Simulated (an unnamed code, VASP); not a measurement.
## One calculation of MgO2, two programs

INCAR

```
PREC     = Accurate       # precision mode
ENCUT    = 600            # plane-wave cutoff, eV
EDIFF    = 1E-6           # SCF threshold, eV
ISMEAR   = 0              # smearing method
SIGMA    = 0.02           # smearing width, eV
LREAL    = False          # projectors in reciprocal space
LASPH    = True           # aspherical terms in the spheres
NELM     = 100            # most SCF steps
ALGO     = Normal         # electronic algorithm
ISIF     = 4              # what is computed and relaxed
LWAVE    = False          # write WAVECAR
LCHARG   = False          # write CHGCAR
GGA      = PE             # functional
IBRION   = 2              # ionic algorithm
NSW      = 50             # ionic steps
EDIFFG   = -0.01          # ionic threshold
```

Contents of KPOINTS:

```
regular mesh
0
Gamma
  8 8 8
```

POSCAR

```
MgO2
1.0
   -2.1928822560      2.1928822560      2.7043691676
    2.1928822560     -2.1928822560      2.7043691676
    2.1928822560      2.1928822560     -2.7043691676
Mg O
2 4
Direct
    0.2500000000      0.2500000000      0.0000000000
    0.7500000000      0.7500000000      0.0000000000
    0.1196743125      0.6196743125      0.7393486249
    0.6196743125      0.8803256875      0.5000000000
    0.8803256875      0.3803256875      0.2606513751
    0.3803256875      0.1196743125      0.5000000000
```

Input for the unnamed code:

```yaml
crystal:
  lattice:
    - [-2.192882256, 2.192882256, 2.7043691676]
    - [2.192882256, -2.192882256, 2.7043691676]
    - [2.192882256, 2.192882256, -2.7043691676]
  atoms:
    - { symbol: Mg, position: [0.25, 0.25, 0.0] }
    - { symbol: Mg, position: [0.75, 0.75, 0.0] }
    - { symbol: O, position: [0.1196743125, 0.6196743125, 0.7393486249] }
    - { symbol: O, position: [0.6196743125, 0.8803256875, 0.5] }
    - { symbol: O, position: [0.8803256875, 0.3803256875, 0.2606513751] }
    - { symbol: O, position: [0.3803256875, 0.1196743125, 0.5] }
basis:
  ecutwfc: 420
kpoints:
  mp_grid: { grid: [8, 8, 8] }
hamiltonian:
  xc: pbe
scf:
  occupations: { method: gaussian, width: 0.02 }
output:
  forces: true
  stress: true
  eigenvalues: true
relax:
  adjacent_minimum: "off"
  f_tol: 0.01
  max_steps: 30
  cell: { stress_tol: 0.1, fix: [volume] }
```

Alike in both runs: task relaxation of shape and atoms at fixed volume; functional PBE; k mesh 8 × 8 × 8; occupations gaussian, width 0.02 eV; no spin polarisation.

|  | VASP | unnamed code |
| --- | --- | --- |
| version | VASP 6.6.1 | unnamed code |
| potentials or method | VASP PAW PBE potentials, release 64 (Mg, O) | scalar-relativistic, plane waves, PAW |
| plane-wave cutoff (eV) | 600 | 420 |
| valence electrons in the cell | 28 | 44 |

VASP gave:

* gap on the k mesh at the Fermi level, each at its own relaxed structure (eV): 2.71
* relaxed volume (Å³/atom): 8.67
* relaxed cell length with the largest relative difference (Å): 4.113

**Question.** What did the unnamed code give for the same quantities?

**Answer.** gap on the k mesh at the Fermi level, each at its own relaxed structure (eV): 2.81; relaxed volume (Å³/atom): 8.67; relaxed cell length with the largest relative difference (Å): 4.113.

The two sets of potentials don't hold the same shells in valence.

A k mesh can miss the band edges. As with any semilocal functional, this PBE gap is likely too small.

Run times:

- unnamed code: 28 s of wall time on 1 thread of an AMD EPYC 7R43 (Zen 3), started by `dft run input.yaml --threads 1 --pin off --max-ram 2560MiB --backend cpu --events-out ev --progress --plain --runs-dir out`.

Each run was timed once on a host shared with other jobs, which can slow it. The unnamed code's time covers its whole relaxation, of 5 steps. The unnamed code was a development build. These times show the scale of the cost.
